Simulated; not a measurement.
Method: DFT PBE, scalar-relativistic, plane waves, PAW. All cells share a 420 eV cutoff and Γ-centred k meshes spaced at most about 0.3 Å⁻¹ (about 0.25 or finer for metals, 2π included). No spin polarisation.

All energies are static (0 K, no zero-point motion).

Problem. Order these relaxed structures of CdSn5O by energy, lowest first, with the energy over the lowest of them.
A.

```cif
data_structure
_symmetry_space_group_name_H-M 'I-4m2'
_symmetry_Int_Tables_number 119
_cell_length_a 6.9079
_cell_length_b 6.9079
_cell_length_c 7.9498
_cell_angle_alpha 90.000
_cell_angle_beta 90.000
_cell_angle_gamma 90.000
_cell_volume 379.36
loop_
_atom_site_label
_atom_site_type_symbol
_atom_site_symmetry_multiplicity
_atom_site_Wyckoff_symbol
_atom_site_fract_x
_atom_site_fract_y
_atom_site_fract_z
_atom_site_occupancy
Cd1 Cd 2 d 0.50000 0.00000 0.25000 1
Sn1 Sn 8 g 0.26287 0.26287 0.50000 1
Sn2 Sn 2 c 0.00000 0.50000 0.25000 1
O1 O 2 a 0.00000 0.00000 0.00000 1
```

B.

```cif
data_structure
_symmetry_space_group_name_H-M 'P4/nmm:1'
_symmetry_Int_Tables_number 129
_cell_length_a 3.3729
_cell_length_b 3.3729
_cell_length_c 29.3790
_cell_angle_alpha 90.000
_cell_angle_beta 90.000
_cell_angle_gamma 90.000
_cell_volume 334.23
loop_
_atom_site_label
_atom_site_type_symbol
_atom_site_symmetry_multiplicity
_atom_site_Wyckoff_symbol
_atom_site_fract_x
_atom_site_fract_y
_atom_site_fract_z
_atom_site_occupancy
Cd1 Cd 2 c 0.50000 0.00000 0.04117 1
Sn1 Sn 2 c 0.50000 0.00000 0.70563 1
Sn2 Sn 2 c 0.00000 0.50000 0.62373 1
Sn3 Sn 2 c 0.50000 0.00000 0.54044 1
Sn4 Sn 2 c 0.50000 0.00000 0.87233 1
Sn5 Sn 2 c 0.00000 0.50000 0.78783 1
O1 O 2 c 0.50000 0.00000 0.95972 1
```

C.

```cif
data_structure
_symmetry_space_group_name_H-M 'P4/nmm:1'
_symmetry_Int_Tables_number 129
_cell_length_a 3.7754
_cell_length_b 3.7754
_cell_length_c 24.3810
_cell_angle_alpha 90.000
_cell_angle_beta 90.000
_cell_angle_gamma 90.000
_cell_volume 347.52
loop_
_atom_site_label
_atom_site_type_symbol
_atom_site_symmetry_multiplicity
_atom_site_Wyckoff_symbol
_atom_site_fract_x
_atom_site_fract_y
_atom_site_fract_z
_atom_site_occupancy
Cd1 Cd 2 c 0.00000 0.50000 0.46555 1
Sn1 Sn 2 c 0.50000 0.00000 0.04924 1
Sn2 Sn 2 c 0.00000 0.50000 0.15509 1
Sn3 Sn 2 c 0.50000 0.00000 0.22801 1
Sn4 Sn 2 c 0.00000 0.50000 0.30377 1
Sn5 Sn 2 c 0.50000 0.00000 0.39358 1
O1 O 2 a 0.50000 0.50000 0.00000 1
```

Solution. C (0 meV/atom), B (71 meV/atom), A (144 meV/atom). Forms: C P4/nmm; B P4/nmm; A I-4m2. Counting Cd or Sn atoms around O (for each partner element, those within 1.25 times its shortest distance or 1.15 times the sum of covalent radii, where it is the nearest in units of that sum or under 1.3): C has O 4; B has O 6; A has O 4. All come from invented guesses.

Cells relaxed within their symmetry can be saddle points. Some types were kept out of the candidates beforehand, so the set may lack a known form.
